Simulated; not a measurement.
# Charge transition levels of P started on a F site in rocksalt NaF

Supercell of 64 atoms (a = 9.260 Å, b = 9.260 Å, c = 9.260 Å, α = 90.00°, β = 90.00°, γ = 90.00°), the single k point (¼, ¼, ¼) without its symmetry partners, the program with PAW and plane waves, without spin–orbit coupling. Each charge state was relaxed with PBEsol; other functionals are single points on PBEsol atoms; where several starts ran, each row takes the lowest. The valence top and gap of the host come from its small cell on a dense mesh, with the band extrema sought between the mesh points, lined up by the mean potential. Energies hold the monopole and alignment terms (assumed dielectric constant 5.1) and put the Fermi level at the host's valence top.

PBEsol (host gap 6.20 eV):

```csv
charge,energy less that of q = 0 (eV),moment (μB),nearest atoms to the placed atom or the middle of the vacant sites (Å)
0,0.000,2.0,"Na 2.55, Na 2.55, Na 2.55, Na 2.55, Na 2.55, Na 2.55"
−1,4.876,1.0,"Na 2.51, Na 2.51, Na 2.51, Na 2.52, Na 2.52, Na 2.52"
−2,11.342,0 (no spin),"Na 2.48, Na 2.49, Na 2.49, Na 2.49, Na 2.49, Na 2.49"
```

Q: Where do the PBEsol transition levels lie? A level (q/q′) is [E(q′) − E(q)]/(q − q′).

A: Among the charges computed, from the valence top: (0/−1) at 4.88 eV; (−1/−2) at 6.47 eV, above the gap.

HSE06 (host gap 8.50 eV):

```tsv
charge	energy less that of q = 0 (eV)	moment (μB)	nearest atoms to the placed atom or the middle of the vacant sites (Å)
0	0.000	2.0	Na 2.55, Na 2.55, Na 2.55, Na 2.55, Na 2.55, Na 2.55
−1	6.546	1.0	Na 2.51, Na 2.51, Na 2.51, Na 2.52, Na 2.52, Na 2.52
−2	14.883	0 (no spin)	Na 2.48, Na 2.49, Na 2.49, Na 2.49, Na 2.49, Na 2.49
```

Q: Where do the HSE06 transition levels lie? A level (q/q′) is [E(q′) − E(q)]/(q − q′).

A: Among the charges computed, from the valence top: (0/−1) at 6.55 eV; (−1/−2) at 8.34 eV.

Q: By HSE06 the formation energies against the elements at the valence top are 9.48 eV (q = 0), 16.03 eV (q = −1), 24.36 eV (q = −2). Which of these states is stable with the Fermi level 2.12 eV above the valence top?

A: E(q) + q·E_F gives 9.48 eV (q = 0), 13.91 eV (q = −1), 20.12 eV (q = −2), so q = 0 (charges beyond the list could lie lower).

A level within a few tenths of an eV of an edge may be shallow, or near the edge only because that functional's gap is too small. A cell of this size at one k point can't place a shallow carrier.

Semilocal functionals tend to spread a hole or an electron that a hybrid traps, and a hybrid on PBEsol atoms lacks the distortion that traps it.

A level outside the gap means that one of its two charge states isn't stable for a Fermi level in the gap, in this cell.

The neutral centre is best read as P⁻ on the anion site, with a 3p⁴ shell whose moment of 2.0 μB fits two parallel unpaired electrons. The first added electron gives 3p⁵ and a moment of 1.0 μB. Both functionals put (0/−1) high in the gap, so P acts as a deep acceptor that captures an electron only when the Fermi level is far above the valence top. The reason is that P is much less electronegative than F: its 3p states lie well above the F 2p valence band, and each further electron must also overcome repulsion within the same compact shell. That repulsion pushes (−1/−2) close to the conduction edge, where the calculation doesn't settle whether the doubly negative centre is stable. The Na neighbours move inwards as electrons are added, which suggests that their attraction to the more negative P outweighs the swelling of its 3p shell. A closed 3p⁶ shell is expected for q = −2 from electron counting, but the imposed zero moment doesn't test it.

Wall-clock times: PBEsol single point (6 runs), 0.2 to 20 s each on 7 to 8 threads, plus one NVIDIA GB300 GPU for 2 of the runs; PBEsol relaxation (3 runs, 64 atoms), 6.4 to 10 s each on one NVIDIA GB200 or H100 GPU, with 2 to 8 threads; HSE06 single point (9 runs), 4.3 s to 16 min each on 2 to 8 threads, plus one NVIDIA GB200 or GB300 or H100 GPU for 5 of the runs. They ran on 2 to 8 threads of AMD EPYC 7R13 or Arm Neoverse V2 (where recorded), plus one NVIDIA GB200 or GB300 or H100 GPU for 10 of the runs. Launch command of the longest: `dft run in.yaml --threads 8 --pin off --max-ram 118750MiB --runs-dir r --events-out ev --progress --plain --backend cuda --devices 0,`. The times give a sense of scale, and aren't a controlled comparison. Some machines were shared with other jobs. The program was a development build.
